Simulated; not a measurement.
How an unstable SiOs3 structure lowers its energy

These are results of DFT PBE, scalar-relativistic, plane waves, PAW, not measurements. Settings: cutoff 420 eV, Γ-centred meshes no coarser than 0.19 Å⁻¹ for metals and 0.3 Å⁻¹ for insulators (2π included), Gaussian smearing.

The start was the BiF3 (D0_3) type (Fm-3m, No. 225), relaxed within its symmetry. A cell of 8 atoms (2 times the primitive one) was then disturbed at random, relaxed without symmetry and relaxed once more on a fine mesh. The k mesh leaves about 4 meV/atom of noise in metals. Spin–orbit coupling is left out.

Before:

```cif
data_structure
_symmetry_space_group_name_H-M 'Fm-3m'
_symmetry_Int_Tables_number 225
_cell_length_a 6.0925
_cell_length_b 6.0925
_cell_length_c 6.0925
_cell_angle_alpha 90.000
_cell_angle_beta 90.000
_cell_angle_gamma 90.000
_cell_volume 226.15
loop_
_atom_site_label
_atom_site_type_symbol
_atom_site_symmetry_multiplicity
_atom_site_Wyckoff_symbol
_atom_site_fract_x
_atom_site_fract_y
_atom_site_fract_z
_atom_site_occupancy
Si1 Si 4 a 0.00000 0.00000 0.00000 1
Os1 Os 4 b 0.50000 0.00000 0.00000 1
Os2 Os 8 c 0.25000 0.75000 0.75000 1
```

After:

Space group C2/m (No. 12). a = 8.398 Å, b = 3.991 Å, c = 7.694 Å, α = 90.00°, β = 118.81°, γ = 90.00°
```csv
atom,site,symmetry,x,y,z
Si,2c,2/m,0.0000,0.0000,0.5000
Si,2a,2/m,0.0000,0.0000,0.0000
Os,4i,m,0.0240,0.5000,0.2083
Os,4i,m,0.7954,0.0000,0.1393
Os,4i,m,0.2005,0.5000,0.5995
```

Task: Is this a distortion of the same structure or a reconstruction, and what lowers the energy?

Result: A reconstruction, from Fm-3m (No. 225) to C2/m (No. 12). Each Os has on average 3.3 Si contacts in place of 4.7, shorter on average (2.81 → 2.66 Å).

Task: What does it gain?

Result: 305 meV/atom, with the volume going from 14.13 to 14.12 Å³/atom. Against the elements the energy goes from 0.47 to 0.16 eV/atom, so the compound stays hypothetical.

Cost: 4 runs of about 16 core-minutes in all, on Intel Xeon 6975P-C (Granite Rapids) (shared hosts).